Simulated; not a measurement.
Theory: DFT PBE, scalar-relativistic, plane waves, PAW. All cells share a 420 eV cutoff and Γ-centred k meshes spaced at most about 0.3 Å⁻¹ (about 0.25 or finer for metals, 2π included). No spin polarisation.

Each guess is relaxed in cell and atoms at zero pressure, on a coarse mesh first where it starts far from rest and then on a converged one. The steps can't lower the symmetry of the start, but it can rise. Energies are static (0 K, no zero-point motion).

Two unrelaxed guesses for ScAl₂N₃:

A.

```
Sc Al N
1.0
     3.92355    0.00000    0.00000
    -1.96177    3.39789    0.00000
     0.00000    0.00000    7.20202
Sc Al N
1 2 3
Direct
  0.00000 0.00000 0.50000
  0.33333 0.66667 0.00000
  0.66667 0.33333 0.00000
  0.00000 0.00000 0.00000
  0.33333 0.66667 0.50000
  0.66667 0.33333 0.50000
```

B.

```
Sc Al N
1.0
     5.85697    0.00000    0.00000
    -2.92848    5.07228    0.00000
     0.00000    0.00000    5.42256
Sc Al N
2 4 6
Cartesian
  2.9285 1.6907 5.4187
  0.0000 3.3815 5.4187
  -0.9762 1.6907 2.7074
  1.9523 3.3815 2.7074
  1.9523 0.0000 2.7074
  0.0000 0.0000 5.4187
  -0.9762 1.6907 4.7757
  1.9523 3.3815 4.7757
  1.9523 0.0000 4.7757
  2.9285 1.6907 2.0644
  0.0000 3.3815 2.0644
  0.0000 0.0000 2.0644
```

**Question.** Do they relax into the same structure? If not, which is lower?

**Answer.** No. B ends lower, by 1.43 eV/atom. A: P6/mmm at 16.0 Å³/atom → P6/mmm at 11.9 Å³/atom; B: P31m at 13.4 Å³/atom → P31m at 11.9 Å³/atom. Counting N atoms around Al and Sc (those within 1.25 times the shortest such distance or 1.15 times the sum of covalent radii, 1.27 where that leaves under three; a plus sign parts nearer from farther groups), the end of A has Sc 2+6, Al 2 and the end of B has Sc 4, Al 4. End of A. Conventional cell: a = 4.621 Å, c = 3.850 Å. Sc is surrounded by 2 N at 1.92 Å and 6 N at 2.67 Å; Al has 2 N at 1.92 Å; around N on a site of symmetry 6/mmm lie 2 Sc at 1.92 Å; 1 more site not described. End of B. Conventional cell: a = 5.677 Å, c = 5.097 Å. Sc has 4 N at 2.05–2.15 Å, 1 N at 2.94 Å, 9 Al at 3.13–3.28 Å and 3 Sc at 3.28 Å; around Al on a site of symmetry m lie 4 N at 1.90–1.97 Å, 4 Sc at 3.13–3.24 Å, 8 Al at 3.14–3.31 Å and 1 N at 3.21 Å; N on a site of symmetry m has 2 Al at 1.87–1.90 Å and 2 Sc at 2.05 Å; 3 more sites not described.

Ends held by symmetry can be saddle points. Neither end is the lowest form computed: that has Sc and Al ordered on wurtzite sites, space group Cmc2_1 (No. 36) and lies 42 meV/atom below the better end. Some candidate types were left out of the draw beforehand, so a known form may be missing.
